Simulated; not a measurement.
Here is an unrelaxed guess for Ga₂SeS₂.

```cif
data_structure
_symmetry_space_group_name_H-M 'P4/mmm'
_symmetry_Int_Tables_number 123
_cell_length_a 4.3564
_cell_length_b 4.3564
_cell_length_c 5.8538
_cell_angle_alpha 90.000
_cell_angle_beta 90.000
_cell_angle_gamma 90.000
_cell_volume 111.09
loop_
_atom_site_label
_atom_site_type_symbol
_atom_site_symmetry_multiplicity
_atom_site_Wyckoff_symbol
_atom_site_fract_x
_atom_site_fract_y
_atom_site_fract_z
_atom_site_occupancy
Ga1 Ga 2 h 0.50000 0.50000 0.70532 1
Se1 Se 1 a 0.00000 0.00000 0.00000 1
S1 S 2 e 0.50000 0.00000 0.50000 1
```

Level of theory: DFT PBE, scalar-relativistic, plane waves, PAW. Plane waves to 420 eV, a k mesh through Γ of 4×4×4 on the computed 5-atom cell and Gaussian smearing (0.10 eV); no spin polarisation.

Formation energies are uncorrected and refer to the elements' standard structures at the same level.

**Question.** Estimate its pressure, forces and energy as it stands.

**Answer.** The pressure is 2.5 GPa (the mean over three directions, positive in compression), the largest force is 3.32 eV/Å, and the energy is +0.57 eV/atom against the elements. The shortest distance is 2.40 Å.

**Question.** Is it a good guess?

**Answer.** A rough one: relaxing gains about 0.50 eV/atom (the start's value is from the coarse mesh, so the gain is rough) in 24 ionic steps and ends at +0.07 eV/atom on the finer mesh. The symmetry stays P4/mmm (No. 123). The volume per atom shrinks by 10.7 %, from 22.2 to 19.8 Å³. The shortest distance goes from 2.40 Å (Ga–Ga) to 2.58 Å (S–S). The ratio c/a of the conventional cell changes by a factor of 1.53. Conventional cell: a = 3.642 Å, c = 7.480 Å. Around Ga lie 4 S at 2.91 Å, 1 Ga at 2.94 Å, 4 Se at 2.97 Å and 4 Ga at 3.64 Å; around Se lie 8 Ga at 2.97 Å; S is surrounded by 4 S at 2.58 Å and 4 Ga at 2.91 Å.

The last run used a 10×10×6 mesh (in the run's order of axes) for its 5-atom cell and Gaussian smearing of 0.10 eV. The reference forms of S and Se are held partly by dispersion forces, which this level lacks. The relaxation can't lower the symmetry of the start, and the grade says only how near the guess is to its own end. Symmetry constrained the relaxation, so the result can be a saddle point. Another cell of Ga2SeS2 relaxed alike, in P-3m1, lies 0.55 eV/atom lower, so this cell isn't the stable form at this level.

Wall-clock times with 5 atoms in the input, where recorded: PBE single point, 8.3 s; PBE cell relaxation (4 runs), 27 s to 4.5 min each. They ran on one thread of Intel Xeon at 2.5 GHz (Skylake/Cascade Lake). Launch command: `dft run input.yaml --threads 1 --pin off --max-ram 2560MiB --backend cpu --events-out ev --progress --plain --runs-dir out`. The times give a sense of scale, and aren't a controlled comparison. The hosts were shared, and the program was a development build.
